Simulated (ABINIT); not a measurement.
Runs of ABINIT 10.8.3 (patched build) on AlSi2Cl. The structure is trigonal, space group P3m1 (No. 156). Conventional cell: a = 3.751 Å, b = 3.751 Å, c = 5.902 Å, α = 90.00°, β = 90.00°, γ = 120.00°. Al (site symmetry 3m) has 4 Si at 2.25 to 2.27 Å as nearest neighbours. Si (site symmetry 3m) is surrounded by 3 Al at 2.27 Å. Si (site symmetry 3m) has 1 Al at 2.25 Å and 3 Cl at 2.57 Å as nearest neighbours. Cl (site symmetry 3m) has 6 Si at 2.57 to 2.69 Å as nearest neighbours. The cell was built by a generator and needn't be a form met in nature.

```tsv
level	potentials or basis	cutoff (eV)	gap on the mesh (eV)	pressure (GPa)	largest force (eV/Å)
LDA-Teter	PseudoDojo NC SR LDA v0.4 stringent	762	none	15.5	1.84
PBEsol	PseudoDojo NC SR PBEsol v0.4.1 standard	789	none	(b)	1.88
PBE	SPMS NC PBE v1.0	490	none	20.2	(c)
LDA-Teter	PseudoDojo NC SR LDA v0.4.1 standard	599	none	15.3	1.84
WC	PseudoDojo NC SR PBEsol v0.4.1 standard	789	none	(a)	1.89
```

Alike in all rows: task single point; no spin polarisation; cell as given; k mesh 6 × 6 × 4; smearing fermi-dirac 0.05 eV.

Task: Fill in the values left out.

Result: (a) 18.0; (b) 17.5; (c) 1.96.

Caveats: so large a pressure means that the cell lies far from this level's equilibrium, or that cutoff or potentials fall short; forces of over 1 eV/Å show positions far from the minimum, so gaps and moduli don't describe the material at rest (some runs); the potentials were made for another functional, which shifts forces and pressure (some runs).

A k mesh can miss the band edges.

A gap of «none» marks a metal or a gap under the smearing width.

Not every run made on this cell is shown here.

Wall-clock times with 4 atoms in the input: PBE single point, 30 s; LDA-Teter single point (2 runs), 38 to 56 s each; PBEsol single point, 47 s; WC single point, 50 s. They ran on one thread of various Arm Neoverse and Intel Xeon processors. Launch command: `abinit run.abi > log 2>&1`. This isn't a like-for-like benchmark. The hosts were shared with other jobs, which can slow a run.
